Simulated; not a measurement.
Elements on the sites of an ideal fcc lattice, at a guessed lattice constant:

```xyz
12
Lattice="-3.8605 -3.8605 0.0000 0.0000 3.8605 3.8605 -3.8605 3.8605 -3.8605" Properties=species:S:1:pos:R:3 pbc="T T T"
Cu   -3.8605    1.9303   -1.9302
Cu   -3.8605    0.0000    0.0000
Cu   -1.9302    1.9302    0.0000
Rh   -5.7907    1.9303    0.0000
Ag   -1.9302   -1.9302    0.0000
Ag    0.0000    0.0000    0.0000
Ir   -5.7907    0.0000   -1.9302
Ir   -1.9302    0.0000    1.9302
Ir    0.0000    1.9302    1.9302
Ir   -3.8605    3.8605    0.0000
Ir   -3.8605    1.9302    1.9302
Ir   -1.9302    3.8604    1.9302
```

Cell and atoms were relaxed without symmetry on coarser meshes and computed once more. Theory: DFT PBE, scalar-relativistic, plane waves, PAW.

Plane waves to 420 eV, a k mesh through Γ of 7×7×5 on the computed 12-atom cell and Gaussian smearing (0.10 eV); no spin polarisation.

The relaxation ran on 3×3×2 (shifted) and then 4×4×3 k points with a smearing of 0.1 eV, from sites shaken by 0.02 Å.

Q: What does the relaxation give?

A: A volume of 14.48 Å³/atom and no gap on the mesh. It lies 0.27 eV/atom above the elements' standard states (static lattices, no corrections for gases). The atoms leave their sites by 0.12 Å (root mean square) and 0.19 Å at most, and the cell stretches by up to 1.8 % at fixed volume.

```
Cu Rh Ag Ir
1.0
    -3.84421   -3.85528    0.00136
    -0.00930    3.86311    3.94948
    -3.80231    3.81458   -3.89164
Cu Rh Ag Ir
3 1 2 6
Cartesian
  -3.7569 1.8356 -1.9127
  -3.7773 -0.0040 -0.0374
  -1.9157 1.8692 -0.0464
  -5.7063 1.9040 -0.0192
  -5.7535 1.9454 -3.7905
  -3.8516 3.8541 -3.7934
  -5.6756 -0.0766 -1.8048
  -2.0240 0.1077 2.0525
  -3.8215 5.7698 -1.8333
  -3.8045 3.7943 -0.0375
  -3.8608 1.9585 1.8548
  -1.8505 3.7903 1.8237
```

The final mesh leaves forces up to 0.16 eV/Å and stresses up to 0.4 GPa: the relaxation ran on a coarser mesh, so the cell's shape, its bonds and its energy belong partly to that mesh.

Spin-orbit coupling is left out, which matters for the bands of heavy elements.

Cost: 2 runs of about 4.1 core-minutes in all (earlier runs that led there not counted), on Intel Xeon Platinum 8559C (Emerald Rapids) (shared hosts).